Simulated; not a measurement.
# The graphene bilayer (AB) under a gate

How does the graphene bilayer (AB) take up charge from its gate?

Method: plane-wave DFT, PBE-D3(BJ), built-in PAW.

This is a report of a sequence of runs, with most program output left out.

### Step 1. Starting point

The cell holds 4 atoms: 4 C. Its edges and angles: a = 2.467 Å, b = 2.467 Å, c = 37.750 Å, α = 90.0°, β = 90.0°, γ = 120.0°. Regions: layer 1: graphene, 2 atoms (2 C); layer 2: graphene, 2 atoms (2 C). Vacuum lies along c.

### Step 2. Relaxation

The starting cell is a guess, so the in-plane lattice and the atoms are relaxed first, with the slab cut off from its images along the normal.

Input file input.yaml:

```yaml
crystal:
  lattice:
    - [2.467, 0.0, 0.0]
    - [-1.2335, 2.1364846711, 0.0]
    - [0.0, 0.0, 37.750000002]
  atoms:
    - { symbol: C, position: [0.6666666667, 0.3333333333, 0.455629139] }
    - { symbol: C, position: [0.3333333333, 0.6666666667, 0.455629139] }
    - { symbol: C, position: [0.0, 0.0, 0.544370861] }
    - { symbol: C, position: [0.6666666667, 0.3333333333, 0.544370861] }
  periodic: [true, true, false]
kpoints:
  mp_grid: { grid: [18, 18, 1] }
hamiltonian:
  xc: pbe
  dispersion: d3bj
scf:
  occupations: { method: fermi_dirac, width: 0.05 }
  convergence: { dr2_threshold: 1.0e-09 }
relax:
  f_tol: 0.004
  max_steps: 90
  cell: {}
output:
  write_potential: true
  write_density: true
  volumetric_format: npy
```

Launch:

```bash
dft run input.yaml --threads 4 --pin off --max-ram 6144MiB --backend cpu --events-out ev --progress --plain --runs-dir out
```

Run time: 11 s. Hardware: 4 threads of Intel Xeon Platinum 8375C at 2.90GHz (Ice Lake), shared host; peak memory 0.58 GiB.

Step by step:

| step | energy less that of the first step (eV) | largest force component (eV/Å) | volume (Å³) |
| --- | --- | --- | --- |
| 1 | 0.0000 | 0.0175 | 198.97 |
| 2 | 0.0010 | 0.0195 | 198.78 |
| 3 | -0.0006 | 0.0033 | 198.74 |
| 4 | -0.0007 | 0.0005 | 198.71 |
| 5* | -0.0005 | 0.0005 | 198.71 |

Relaxation steps marked * repeat the geometry before them on a plane-wave basis chosen anew for their cell, so energy and pressure can jump there. Relaxation step 2 was tried and not accepted.

The run keeps the 12 symmetry operations that it works with, so distortions that break them were not tested.

| cell as run | before | after | change |
| --- | --- | --- | --- |
| a (Å) | 2.467 | 2.465 | -0.1 % |
| b (Å) | 2.467 | 2.465 | -0.1 % |

The atoms that moved most (Å, along periodic axes as changes of fractional coordinates times the final cell, across vacuum about the mean position):

| atom | dx | dy | dz | length |
| --- | --- | --- | --- | --- |
| C3 | 0.000 | 0.000 | 0.026 | 0.026 |
| C2 | 0.000 | 0.000 | -0.026 | 0.026 |
| C1 | 0.000 | 0.000 | -0.026 | 0.026 |
| C4 | 0.000 | 0.000 | 0.026 | 0.026 |

This step gave:

```yaml
energy_at_zero_smearing: -1004.2209 eV
```

The lattice constant a goes from 2.467 to 2.465 Å.

### Step 3. Gated layer, added electrons 0, start network

The slab is cut off from its images along the normal. A charged sheet stands for each gate, the layer takes the opposite charge, and a barrier ahead of the sheet keeps electrons from leaking to it. The uncharged case sets the zero; a dense mesh is needed because few carriers fill a small part of the zone.

The cell differs from the one that the last finished run ended in (c 37.750 → 36.803 Å).

Input file input.yaml:

```yaml
crystal:
  lattice:
    - [2.4653622377, 0.0, 0.0]
    - [-1.2326811188, 2.1350663273, 0.0]
    - [0.0, 0.0, 36.8027386192]
  atoms:
    - { symbol: C, position: [0.6666666667, 0.3333333333, 0.4537839828] }
    - { symbol: C, position: [0.3333333333, 0.6666666667, 0.4537705787] }
    - { symbol: C, position: [0.0, 0.0, 0.5462294213] }
    - { symbol: C, position: [0.6666666667, 0.3333333333, 0.5462160172] }
  periodic: [true, true, false]
  symmetry: { detect: true }
kpoints:
  mp_grid: { grid: [114, 114, 1] }
  band_path:
    path: [[0, 0, 0], [0.5, 0, 0], [0.33333333, 0.33333333, 0], [0, 0, 0]]
    npoints: 16
hamiltonian:
  xc: pbe
  dispersion: d3bj
scf:
  occupations: { method: fermi_dirac, width: 0.02585 }
  convergence: { dr2_threshold: 1.0e-10 }
output:
  forces: true
  eigenvalues: true
  dos: { projected: true, e_range: [-3, 3], de: 0.01 }
  write_potential: true
  write_density: true
  volumetric_format: npy
  elf: true
external_charges:
  - { charge: 0, barrier: 10, axis: 3, height: 22.603, sigma: 0.25 }
```

Elapsed: 96 s, on 4 threads; peak memory 2.8 GiB.

This step gave:

| Quantity | Value |
| --- | --- |
| potential beyond the upper barrier and gate, less the barrier, from the Fermi level | 4.130 eV |

Running mean over a fixed 2.5 Å (it still follows the layers) of the planar mean; beyond a gate it holds the 10 eV model barrier. The electron's electrostatic potential energy less the Fermi level by z:

| z (Å) | electron's electrostatic potential energy less the Fermi level (eV) |
| --- | --- |
| 4 | 4.27 |
| 5 | 4.27 |
| 6 | 4.27 |
| 7 | 4.27 |
| 8 | 4.27 |
| 9 | 4.27 |
| 10 | 4.27 |
| 11 | 4.27 |
| 12 | 4.27 |
| 13 | 4.27 |
| 14 | 4.22 |
| 15 | 2.39 |
| 16 | -7.65 |
| 17 | -8.64 |
| 18 | -2.22 |
| 19 | -4.49 |
| 20 | -8.77 |
| 21 | -6.36 |
| 22 | 5.81 |
| 23 | 10.7 |
| 24 | 14.0 |
| 25 | 14.1 |
| 26 | 14.1 |
| 27 | 14.1 |
| 28 | 14.1 |
| 29 | 14.1 |
| 30 | 14.1 |
| 31 | 14.1 |
| 32 | 14.1 |
| 33 | 14.1 |

The density of states has structure finer than the step of the table below, so its rows give means over 0.2 eV, whole bins alone (the curve runs from -3 to 1.99 eV). Peaks (eV: height): -2.55: 1.13, -2.22: 1.22, 1.54: 1.39, 1.87: 1.23.

Density of states against energy, zero at the Fermi level; means over each step:

| energy (eV) | density of states (states/eV a cell) |
| --- | --- |
| -2.8 | 0.772 |
| -2.6 | 0.937 |
| -2.4 | 0.888 |
| -2.2 | 0.965 |
| -2.0 | 0.682 |
| -1.8 | 0.537 |
| -1.6 | 0.440 |
| -1.4 | 0.363 |
| -1.2 | 0.298 |
| -1.0 | 0.241 |
| -0.8 | 0.189 |
| -0.6 | 0.140 |
| -0.4 | 0.0922 |
| -0.2 | 0.0444 |
| 0.0 | 0.0217 |
| 0.2 | 0.0371 |
| 0.4 | 0.0885 |
| 0.6 | 0.144 |
| 0.8 | 0.204 |
| 1.0 | 0.279 |
| 1.2 | 0.384 |
| 1.4 | 0.594 |
| 1.6 | 1.04 |
| 1.8 | 0.971 |

Projected DOS per atom over height of the atomic layer and energy from the Fermi level. Layers: C2 C2 from below.

Ten even steps from '0' (0.006 states/eV) to '9' (0.242 states/eV), each cell a mean:
```
99
99
66
33
22
11
11
00
00
00
00
11
11
22
33
44
55
66
99
99
88
77
```
Columns: height of the atomic layer (Å) from 16.7 to 20.1; rows upwards: energy from the Fermi level (eV) from -2.98 to 1.97.

The electronic bands at the labelled points (eV, zero at the Fermi level):

| point | band 5 | band 6 | band 7 | band 8 | band 9 | band 10 | band 11 | band 12 |
| --- | --- | --- | --- | --- | --- | --- | --- | --- |
| Γ | -3.04 | -3.04 | -3.03 | -3.03 | 3.57 | 4.51 | 5.12 | 5.62 |
| halfway | -6.30 | -5.46 | -5.06 | -5.04 | 5.55 | 6.55 | 6.98 | 7.12 |
| M | -6.43 | -6.41 | -2.54 | -2.21 | 1.55 | 1.88 | 7.30 | 7.48 |
| halfway | -8.26 | -8.22 | -1.94 | -1.62 | 1.40 | 1.56 | 9.80 | 10.04 |
| K | -10.57 | -10.56 | -0.31 | -0.01 | 0.00 | 0.31 | 10.58 | 10.66 |
| halfway | -6.42 | -6.41 | -5.73 | -4.91 | 6.21 | 6.26 | 6.48 | 7.23 |
| Γ | -3.04 | -3.04 | -3.03 | -3.03 | 3.57 | 4.51 | 5.12 | 5.62 |

Valence density in the ca plane at fractional y = 0.333, with atoms of C within 0.2 Å of it. It is the smooth field of the valence electrons, not physical close to the nuclei.

Ten even steps from '0' (0.0 e/Å³) to '9' (1.8 e/Å³), each cell a mean:
```
00000000000000000002685200001586310000000000
00000000000000000003797200002698310000000000
00000000000000000013897300002698410000000000
00000000000000000003796200002698310000000000
00000000000000000002575200001476200000000000
00000000000000000001453100001354200000000000
00000000000000000001343100001343100000000000
00000000000000000001453100001354200000000000
```
Columns run along c (16.0 Å, from fractional 0.25 to 0.68 of the cell), rows up along a (2.5 Å). Atoms in or near the plane, at fractional coordinates: C at (0.45, 0.67), C at (0.55, 0.67).

Electrostatic potential energy in the ca plane at fractional y = 0.333, with atoms of C within 0.2 Å of it. With pseudopotentials it is smooth inside the atoms' cores, unlike the true potential.

Ten even steps from '0' (-52 eV) to '9' (10 eV), each cell a mean:
```
88888888888888888887435788887534678889999999
88888888888888888876101688886200578889999999
88888888888888888875000678886100478889999999
88888888888888888876202688887301678889999999
88888888888888888887545788887645788889999999
88888888888888888887656788887666788889999999
88888888888888888887656788887656788889999999
88888888888888888887666788887656788889999999
```
Columns run along c (16.0 Å, from fractional 0.25 to 0.68 of the cell; values clipped at the 3rd and 97th percentile), rows up along a (2.5 Å). Atoms in or near the plane, at fractional coordinates: C at (0.45, 0.67), C at (0.55, 0.67).

ELF in the ca plane at fractional y = 0.333, with atoms of C within 0.2 Å of it. It is the smooth field of the valence electrons, not physical close to the nuclei.

Ten even steps from '0' (0.00) to '9' (0.78), each cell a mean:
```
00000000000000000258999740037999862000000000
00000000000000001368646850047745863100000000
00000000000000001368314750047513774100000000
00000000000000001368767850047867863100000000
00000000000000000258999740037999852000000000
00000000000000000136887620025788641000000000
00000000000000000135676520024676531000000000
00000000000000000136898630026898741000000000
```
Columns run along c (16.0 Å, from fractional 0.25 to 0.68 of the cell), rows up along a (2.5 Å). Atoms in or near the plane, at fractional coordinates: C at (0.45, 0.67), C at (0.55, 0.67).

There is no gap.

### Step 4. Gated layer, added electrons 1×10¹³ per cm²

input.yaml, as its differences from that of step 3:

```diff
@@ -12,2 +12,3 @@
   symmetry: { detect: true }
+total_charge: -0.005264
 kpoints:
@@ -26,3 +27,2 @@
   eigenvalues: true
-  dos: { projected: true, e_range: [-3, 3], de: 0.01 }
   write_potential: true
@@ -30,4 +30,4 @@
   volumetric_format: npy
-  elf: true
 external_charges:
   - { charge: 0, barrier: 10, axis: 3, height: 22.603, sigma: 0.25 }
+  - { charge: 0.005264, axis: 3, height: 24.103, sigma: 0.33 }
```

The job ended after 1.8 min (4 threads; peak memory 2.8 GiB).

Numbers from this step:

| Item | Value |
| --- | --- |
| potential beyond the upper barrier and gate, less the barrier, from the Fermi level | 3.362 eV |

The electronic bands at the labelled points (eV, zero at the Fermi level):

| point | band 5 | band 6 | band 7 | band 8 | band 9 | band 10 | band 11 | band 12 |
| --- | --- | --- | --- | --- | --- | --- | --- | --- |
| Γ | -3.26 | -3.26 | -3.18 | -3.18 | 3.42 | 4.36 | 4.91 | 5.42 |
| halfway | -6.50 | -5.65 | -5.28 | -5.19 | 5.40 | 6.40 | 6.77 | 6.92 |
| M | -6.65 | -6.57 | -2.74 | -2.40 | 1.35 | 1.69 | 7.10 | 7.30 |
| halfway | -8.47 | -8.38 | -2.14 | -1.80 | 1.19 | 1.38 | 9.60 | 9.86 |
| K | -10.79 | -10.71 | -0.50 | -0.24 | -0.15 | 0.13 | 10.42 | 10.42 |
| halfway | -6.64 | -6.56 | -5.93 | -5.10 | 6.05 | 6.08 | 6.30 | 7.08 |
| Γ | -3.26 | -3.26 | -3.18 | -3.18 | 3.42 | 4.36 | 4.91 | 5.42 |

Against the uncharged case this takes +0.77 V.

### Step 5. Gated layer, added electrons -1×10¹³ per cm²

input.yaml, as its differences from that of step 4:

```diff
@@ -12,3 +12,3 @@
   symmetry: { detect: true }
-total_charge: -0.005264
+total_charge: 0.005264
 kpoints:
@@ -32,2 +32,2 @@
   - { charge: 0, barrier: 10, axis: 3, height: 22.603, sigma: 0.25 }
-  - { charge: 0.005264, axis: 3, height: 24.103, sigma: 0.33 }
+  - { charge: -0.005264, axis: 3, height: 24.103, sigma: 0.33 }
```

Wall time 1.8 min (4 threads); peak memory 2.8 GiB.

Electronic bands along the path, in eV, zero at the Fermi level:

| point | band 5 | band 6 | band 7 | band 8 | band 9 | band 10 | band 11 | band 12 |
| --- | --- | --- | --- | --- | --- | --- | --- | --- |
| Γ | -2.91 | -2.91 | -2.83 | -2.83 | 3.70 | 4.64 | 5.30 | 5.81 |
| halfway | -6.13 | -5.28 | -4.92 | -4.84 | 5.69 | 6.68 | 7.17 | 7.29 |
| M | -6.30 | -6.22 | -2.38 | -2.04 | 1.71 | 2.05 | 7.46 | 7.65 |
| halfway | -8.11 | -8.03 | -1.78 | -1.44 | 1.56 | 1.74 | 9.96 | 10.22 |
| K | -10.43 | -10.36 | -0.14 | 0.13 | 0.20 | 0.49 | 10.73 | 10.88 |
| halfway | -6.29 | -6.21 | -5.56 | -4.73 | 6.35 | 6.43 | 6.66 | 7.37 |
| Γ | -2.91 | -2.91 | -2.83 | -2.83 | 3.70 | 4.64 | 5.30 | 5.81 |

Against the uncharged case this takes -0.75 V.

### Step 6. Gated layer, added electrons 3×10¹³ per cm²

input.yaml, as its differences from that of step 5:

```diff
@@ -12,3 +12,3 @@
   symmetry: { detect: true }
-total_charge: 0.005264
+total_charge: -0.015791
 kpoints:
@@ -32,2 +32,2 @@
   - { charge: 0, barrier: 10, axis: 3, height: 22.603, sigma: 0.25 }
-  - { charge: -0.005264, axis: 3, height: 24.103, sigma: 0.33 }
+  - { charge: 0.015791, axis: 3, height: 24.103, sigma: 0.33 }
```

The job ended after 97 s (4 threads; peak memory 2.8 GiB; 6.3 min of CPU time).

The electronic bands at the labelled points (eV, zero at the Fermi level):

| point | band 5 | band 6 | band 7 | band 8 | band 9 | band 10 | band 11 | band 12 |
| --- | --- | --- | --- | --- | --- | --- | --- | --- |
| Γ | -3.48 | -3.48 | -3.30 | -3.30 | 3.29 | 4.23 | 4.65 | 5.23 |
| halfway | -6.69 | -5.82 | -5.50 | -5.31 | 5.27 | 6.25 | 6.51 | 6.72 |
| M | -6.87 | -6.68 | -2.94 | -2.55 | 1.15 | 1.53 | 6.90 | 7.16 |
| halfway | -8.69 | -8.50 | -2.34 | -1.96 | 0.98 | 1.24 | 9.40 | 9.71 |
| K | -11.01 | -10.83 | -0.69 | -0.47 | -0.27 | -0.04 | 10.16 | 10.29 |
| halfway | -6.86 | -6.68 | -6.11 | -5.27 | 5.86 | 5.93 | 6.16 | 6.93 |
| Γ | -3.48 | -3.48 | -3.30 | -3.30 | 3.29 | 4.23 | 4.65 | 5.23 |

Against the uncharged case this takes +2.06 V.

### Step 7. Gated layer, added electrons -3×10¹³ per cm²

input.yaml, as its differences from that of step 6:

```diff
@@ -12,3 +12,3 @@
   symmetry: { detect: true }
-total_charge: -0.015791
+total_charge: 0.015791
 kpoints:
@@ -32,2 +32,2 @@
   - { charge: 0, barrier: 10, axis: 3, height: 22.603, sigma: 0.25 }
-  - { charge: 0.015791, axis: 3, height: 24.103, sigma: 0.33 }
+  - { charge: -0.015791, axis: 3, height: 24.103, sigma: 0.33 }
```

It took 1.9 min on 4 threads; peak memory 2.8 GiB.

Against the uncharged case this takes -2.06 V.

### Step 8. Gated layer, added electrons 10×10¹³ per cm²

input.yaml, as its differences from that of step 7:

```diff
@@ -12,3 +12,3 @@
   symmetry: { detect: true }
-total_charge: 0.015791
+total_charge: -0.052637
 kpoints:
@@ -27,2 +27,3 @@
   eigenvalues: true
+  dos: { projected: true, e_range: [-3, 3], de: 0.01 }
   write_potential: true
@@ -30,4 +31,5 @@
   volumetric_format: npy
+  elf: true
 external_charges:
   - { charge: 0, barrier: 10, axis: 3, height: 22.603, sigma: 0.25 }
-  - { charge: -0.015791, axis: 3, height: 24.103, sigma: 0.33 }
+  - { charge: 0.052637, axis: 3, height: 24.103, sigma: 0.33 }
```

Elapsed: 85 s, on 4 threads; peak memory 2.8 GiB.

Running mean over a fixed 2.5 Å (it still follows the layers) of the planar mean; beyond a gate it holds the 10 eV model barrier. Table of electron's electrostatic potential energy less the Fermi level by z:

| z (Å) | electron's electrostatic potential energy less the Fermi level (eV) |
| --- | --- |
| 4 | 3.89 |
| 5 | 3.89 |
| 6 | 3.89 |
| 7 | 3.89 |
| 8 | 3.89 |
| 9 | 3.89 |
| 10 | 3.89 |
| 11 | 3.89 |
| 12 | 3.89 |
| 13 | 3.89 |
| 14 | 3.83 |
| 15 | 2.01 |
| 16 | -8.04 |
| 17 | -9.06 |
| 18 | -2.73 |
| 19 | -5.14 |
| 20 | -9.58 |
| 21 | -7.69 |
| 22 | 3.33 |
| 23 | 6.58 |
| 24 | 8.53 |
| 25 | 8.08 |
| 26 | 7.99 |
| 27 | 7.99 |
| 28 | 7.99 |
| 29 | 7.99 |
| 30 | 7.99 |
| 31 | 7.99 |
| 32 | 7.99 |
| 33 | 7.99 |

Against the uncharged case this takes +6.14 V.

### Step 9. Gated layer, added electrons -10×10¹³ per cm²

input.yaml, as its differences from that of step 8:

```diff
@@ -12,3 +12,3 @@
   symmetry: { detect: true }
-total_charge: -0.052637
+total_charge: 0.052637
 kpoints:
@@ -34,2 +34,2 @@
   - { charge: 0, barrier: 10, axis: 3, height: 22.603, sigma: 0.25 }
-  - { charge: 0.052637, axis: 3, height: 24.103, sigma: 0.33 }
+  - { charge: -0.052637, axis: 3, height: 24.103, sigma: 0.33 }
```

Elapsed: 86 s, on 4 threads; peak memory 2.8 GiB; 5.6 min of CPU time.

Against the uncharged case this takes -6.27 V.

### Step 10. The series together

This step: plane-wave DFT, PBE-D3(BJ), built-in PAW; charging by gates.

The potential behind each gate is read from every run and counted from the uncharged case.

Voltage on the gate against the layer's Fermi level, from the uncharged case. Table of gate voltage by added electrons:

| added electrons (10¹³ per cm²) | gate voltage (V) |
| --- | --- |
| -10.00 | -6.27 |
| -3.00 | -2.06 |
| -1.00 | -0.750 |
| 0.00 | 0 |
| 1.00 | 0.768 |
| 3.00 | 2.06 |
| 10.00 | 6.14 |

(Continued in part 2 of 2.)

[Logs are printed without paths, hosts, clocks, repeated set-up lines and the standing remarks that a program may print on its own settings, such as how far it seeks lower states.]

[Hosts, paths, dates, database ids (printed as entryN), source tags and the programs' standing remarks are cut or masked in the printed files.]

[Maps of the electrostatic potential energy from the program leave out the sawtooth potential of an applied field or a dipole correction, so their vacuum need not be flat; planar profiles and work functions include it.]

[The density of states shown here was stored with 400 of the rows of the run's finer table, so its peaks can read low, often by over a quarter, or be missed, and its means over a window can be off by a tenth or more.]
